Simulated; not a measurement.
Method: DFT PBE, scalar-relativistic, plane waves, PAW, and for the lanthanide a 4f-in-core norm-conserving potential. All cells share a 660 eV cutoff and Γ-centred k meshes spaced at most about 0.3 Å⁻¹ (about 0.25 or finer for metals, 2π included). No spin polarisation.

All energies are static (0 K, no zero-point motion).

Compare these two cells of NdC2, each relaxed at this level.

1.

```xyz
3
Lattice="2.3074 -2.8097 0.0000 2.3074 2.8097 0.0000 0.0000 0.0000 3.3355" Properties=species:S:1:pos:R:3 pbc="T T T"
Nd    2.3074    0.0000    0.0000
C     2.3074    2.1637    1.6678
C     2.3074   -2.1637    1.6678
```

2.

```xyz
3
Lattice="-1.9204 1.9204 3.2292 1.9204 -1.9204 3.2292 1.9204 1.9204 -3.2292" Properties=species:S:1:pos:R:3 pbc="T T T"
Nd    0.0000    0.0000    0.0000
C     0.0000    0.0000    3.8771
C     0.0000    0.0000    2.5813
```

Problem. Which would you expect to be lower, and how large is the difference?

Solution. Cell 2 is lower, by 264 meV/atom. Cell 1 has space group Cmmm (No. 65), 14.4 Å³/atom and no gap on its mesh; cell 2 has the CaC2 type, space group I4/mmm (No. 139), 15.9 Å³/atom and no gap. Counting C atoms around Nd (those within 1.25 times the shortest such distance or 1.15 times the sum of covalent radii, 1.27 where that leaves under three), cell 1 has Nd 12 and cell 2 has Nd 10. Cell 1 and cell 2 both hold C–C pairs. The lower one is the more open, so pressure narrows the difference. Origin: cell 1, invented; cell 2, invented, matching a COD cell. Checks on cell 2: no imaginary mode at Γ (other wave vectors untested).

In Cmmm, I4/mmm an odd number of valence electrons (the lanthanide is held trivalent, its 4f shell in the core) allows no gap without spin; another valence of the lanthanide, a larger cell or a magnetic state could open one. Cells relaxed within their symmetry can be saddle points.

The lanthanide is trivalent by construction, without f bands, f moments or other valences.
